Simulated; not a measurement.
Calculated electrostatic potentials at the Si nuclei for Ta5Si3 at a changed volume

Cell: an entry of the Crystallography Open Database (COD), relaxed with PBE at fixed cell and then changed (volume scaled by 1.06, ions relaxed).

Space group I4/mcm (No. 140); a = 6.6448, c = 12.1059 Å.

```csv
site,Wyckoff,site symmetry,x,y,z
Ta1,16l,..m,0.1648,0.6648,0.1499
Ta9,4c,4/m..,0.0000,0.0000,0.0000
Si11,4a,422,0.0000,0.0000,0.2500
Si13,8h,m.2m,0.8697,0.3697,0.5000
```

One atom of each set is listed; the run and its k-mesh use a cell of 16 atoms with edges of 7.66, 7.66, 7.66 Å.

All values are calculated (DFT, PBE, plane waves and PAW, scalar-relativistic, 420 eV cutoff, Γ-centred 8×8×8 k-points, Fermi–Dirac smearing 0.05 eV), not measured.

The potential at a nucleus is that of all electrons and the other nuclei. A higher potential binds the core electrons more strongly, so differences between sites of one element are the initial-state part of core-level shifts.

(1) Rank the Si sites by the potential at the nucleus, lowest first, and give each against the lowest.
A. Si13: 1 Si at 2.45 Å, 8 Ta at 2.60–2.68 Å
B. Si11: 10 Ta at 2.76–3.03 Å

## Answers

(1) A (0.00 V), B (0.58 V).

At this changed cell the PBE pressure is -8 GPa.

Time and hardware: the run behind this (16 atoms in its input) took 53 s of wall time on 4 threads of Intel Xeon Platinum 8488C (Sapphire Rapids), with a peak memory of 1.8 GiB. Command: `dft run input.yaml --threads 4 --pin off --max-ram 8192MiB --backend cpu --events-out ev --progress --plain --runs-dir out`. The host was shared with other jobs. The program was a development build.
